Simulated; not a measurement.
An input:

```yaml
crystal:
  lattice:
    - [4.6828913724, 0.0, 0.0]
    - [-2.3414456862, 4.0555028916, 0.0]
    - [0.0, 0.0, 2.4933929845]
  atoms:
    - { symbol: V, position: [1.0, 1.0, 0.0] }
    - { symbol: V, position: [0.3333333333, 0.6666666667, 0.5] }
    - { symbol: V, position: [0.6666666667, 0.3333333333, 0.5] }
hamiltonian:
  xc: blyp
  pseudopotentials:
    kind: paw
    paw:
      V: "pseudopotentials/V.paw"
basis:
  ecutwfc: 420
  fft_grid_basis: typed
kpoints:
  mp_grid: { grid: [9, 9, 15], shift: [0, 0, 0] }
magnetization:
  spin_polarized: false
scf:
  occupations: { method: fermi_dirac, width: 0.1 }
  lower_state_search: "off"
output:
  stress: true
```

and its output:

```
Engine: dft, aarch64-unknown-linux-gnu
Pseudopotentials: kind: paw
Pseudopotential: V, paw, valence charge 13, recommended cutoff 420 eV (normal) 
Functional definition: BLYP
  parameter beta = 0.0042
  parameter a = 0.04918
  parameter b = 0.132
  parameter c = 0.2533
  parameter d = 0.349
  exchange = b88_x(beta = beta)
  correlation = lyp_c(a = a, b = b, c = c, d = d)
Crystal: 3 atoms, lattice volume = 47.353 Å³
Basis set: ecut = 420 eV, 927 PW (Γ), exchange–correlation on 64×64×36 points (8 copies of the dense FFT grid, shifted against one another)
Bands: 24, of which v1, the nominal top of the filled ones, is band 20 counted from 1 (19 counted from 0)
Symmetry: 24 space group operations
Space group: P6/mmm (ITA 191), of the structure as read, at distance tolerance 3.6e-5 Å
k-points: 96 of 1215
Non-local potential: V, projectors of the file, l = 0: 3, l = 1: 2, l = 2: 3, l = 3: 1
PAW form: soft (Blöchl's): semilocal exchange-correlation on the pseudo side does not see the compensation charge
PAW frozen core: V, regenerated for the run's functional, and the local potential with it (the file was generated under x = pbe(κ = 0.804, μ = 0.2195149727645171), c = pbe(β = 0.06672455060314922))
PAW one-centre angular grid: V, 590 points (default); XC on 64 Gauss nodes
Initial density: superposition of atomic densities (neutral atoms: chi_scale 0, normalization atom), corrected by the library's trained network
Initial wavefunctions: pseudopotential atomic-orbital guess
Functional: x = b88, c = lyp
SCF iter   1: F=—  HF=-8756.290820 eV  |F-HF|=—  |Δ(HF+E_count)|=         —  Δρ=2.17e-2  dr2=2.27e-1  ethr=1.77e-3  ⟨swp⟩=3.2  Hψ=7346  notcnv=0
SCF iter   2: F=—  HF=-8756.252401 eV  |F-HF|=—  |Δ(HF+E_count)|=   3.84e-2  Δρ=9.44e-3  dr2=5.15e-2  ethr=5.83e-4  ⟨swp⟩=2.3  Hψ=3809  notcnv=0
SCF iter   3: F=—  HF=-8756.246634 eV  |F-HF|=—  |Δ(HF+E_count)|=   5.77e-3  Δρ=1.67e-3  dr2=1.10e-3  ethr=1.32e-4  ⟨swp⟩=2.0  Hψ=2900  notcnv=0
SCF iter   4: F=—  HF=-8756.246847 eV  |F-HF|=—  |Δ(HF+E_count)|=   2.13e-4  Δρ=3.25e-4  dr2=2.72e-5  ethr=2.82e-6  ⟨swp⟩=2.1  Hψ=3092  notcnv=0
SCF iter   5: F=—  HF=-8756.246876 eV  |F-HF|=—  |Δ(HF+E_count)|=   2.87e-5  Δρ=9.73e-5  dr2=2.80e-6  ethr=6.98e-8  ⟨swp⟩=2.0  Hψ=3376  notcnv=0
SCF iter   6: F=—  HF=-8756.246876 eV  |F-HF|=—  |Δ(HF+E_count)|=   3.88e-8  Δρ=3.24e-5  dr2=4.57e-7  ethr=7.19e-9  ⟨swp⟩=2.1  Hψ=3941  notcnv=0
SCF iter   7: F=-8756.246876 eV  HF=-8756.246876 eV  |F-HF|=2.73e-9  |Δ(HF+E_count)|=   1.28e-7  Δρ=5.22e-6  dr2=1.11e-8  ethr=2.56e-10  ⟨swp⟩=4.0  Hψ=6962  notcnv=0
SCF 1 converged in 7 iterations: F = -8756.246876 eV  dr2 = 1.11e-8
SCF converged after 7 iterations
Free energy (F): -8756.246876 eV
Harris-Foulkes:  -8756.246876 eV  (|F-HF|=2.73e-9)
Internal energy: -8756.092557 eV  (E = F + TS)
E sigma→0 (E₀):  -8756.169716 eV
Entropy (-TS):   -0.154319 eV (-51.440 meV/atom)
Fermi energy:    14.325587 eV
--- Per-component energies (eV) ---
  E_band       = -526.932934
  E_kinetic    = 999.995209
  E_local      = -3058.304545  (includes V_loc(G=0)·N_el)
  E_nonlocal   = -134.938769
  E_hartree    = 1370.078383
  E_xc         = -381.718773
  E_vxc        = -482.564500  (∫ρ·V_xc dr)
  E_paw        = -3364.103273  (= ΣΔE_a)
  E_vpaw       = -591.270282  (= ΣTr[D̂ρ^β])
  E_aug_tail   = 0.000772  (compensation charges beyond the density's cutoff)
  E_ewald      = -4187.149208
  E_core_change = 0.047648  (= ΣΔE_core)
  E_smearing   = -0.154319  (= −TS)
  E_closure    = -0.000000  (closes the sum)
  Σ components = -8756.246876   (vs F -8756.246876, Δ=0.00e0)
--- Stress (GPa, compression-positive) ---
      -14.468039       0.000000       0.000000
        0.000000     -14.468039       0.000000
        0.000000       0.000000     -14.849622
  P = ⅓ Tr σ = -14.5952 GPa (-145.952 kbar)
```

Run time: the BLYP equation of state behind this (3 atoms in its input) took 2.9 s of wall time on 2 threads of Arm Neoverse V1. The host was shared, so the time is rough. The program was a development build.
